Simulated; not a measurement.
Here is an unrelaxed guess for Be3ZnTe4.

```cif
data_structure
_symmetry_space_group_name_H-M 'I4/mmm'
_symmetry_Int_Tables_number 139
_cell_length_a 5.5898
_cell_length_b 5.5898
_cell_length_c 11.1797
_cell_angle_alpha 90.000
_cell_angle_beta 90.000
_cell_angle_gamma 90.000
_cell_volume 349.32
loop_
_atom_site_label
_atom_site_type_symbol
_atom_site_symmetry_multiplicity
_atom_site_Wyckoff_symbol
_atom_site_fract_x
_atom_site_fract_y
_atom_site_fract_z
_atom_site_occupancy
Be1 Be 2 b 0.50000 0.50000 0.00000 1
Be2 Be 4 d 0.00000 0.50000 0.25000 1
Zn1 Zn 2 a 0.00000 0.00000 0.00000 1
Te1 Te 4 e 0.50000 0.50000 0.25000 1
Te2 Te 4 c 0.00000 0.50000 0.00000 1
```

Computed with an electronic-structure code, DFT PBE, scalar-relativistic, plane waves, PAW. Cutoff 420 eV; k points 4×4×4 on the computed 8-atom cell (Γ-centred); Gaussian smearing, width 0.10 eV; no spin polarisation.

Energies over the elements count from the elements' standard structures at the same level, with no fitted energy shifts.

Q: How far from equilibrium is it?

A: The pressure is -3.3 GPa (the mean over three directions, positive in compression), the largest force is 0.72 eV/Å, and the energy is +0.13 eV/atom against the elements. The shortest distance is 2.79 Å.

Q: Is it a good guess?

A: A good one: relaxing gains under 0.1 eV/atom (the start's value is from the coarse mesh, so the gain is rough) in 9 ionic steps and ends at +0.09 eV/atom on the finer mesh. The symmetry stays I4/mmm (No. 139). The volume per atom shrinks by 5.7 %, from 21.8 to 20.6 Å³. The shortest distance goes from 2.79 Å (Be–Te and Zn–Te) to 2.56 Å (Be–Te). Conventional cell: a = 5.493 Å, c = 10.917 Å. Be on a site of symmetry 4/mmm is surrounded by 2 Te at 2.56 Å and 4 Te at 2.75 Å; Zn is surrounded by 6 Te at 2.75–2.90 Å; Te on a site of symmetry 4mm is surrounded by 1 Be at 2.56 Å, 4 Be at 2.75 Å and 1 Zn at 2.90 Å; 2 more sites not described.

The last run used a 10×10×10 mesh for its 8-atom cell and Gaussian smearing of 0.10 eV. These runs have no spin–orbit coupling, which can matter for Te. The reference form of Te is held partly by dispersion forces, which this level lacks. The relaxation can't lower the symmetry of the start, and the grade says only how near the guess is to its own end. Symmetry constrained the relaxation, so the result can be a saddle point. Another cell of Be3ZnTe4 relaxed alike, in P-4m2, lies 0.46 eV/atom lower, so this cell isn't the stable form at this level.

Wall time of the runs with 8 atoms in the input, where recorded: PBE single point, 4.1 s; PBE cell relaxation (3 runs), 21 s to 1.7 min each. They ran on one thread of Intel Xeon 6975P-C (Granite Rapids). Launch command: `dft run input.yaml --threads 1 --pin off --max-ram 2560MiB --backend cpu --events-out ev --progress --plain --runs-dir out`. Each time covers all that its run computed. The hosts were shared, and the program was a development build.
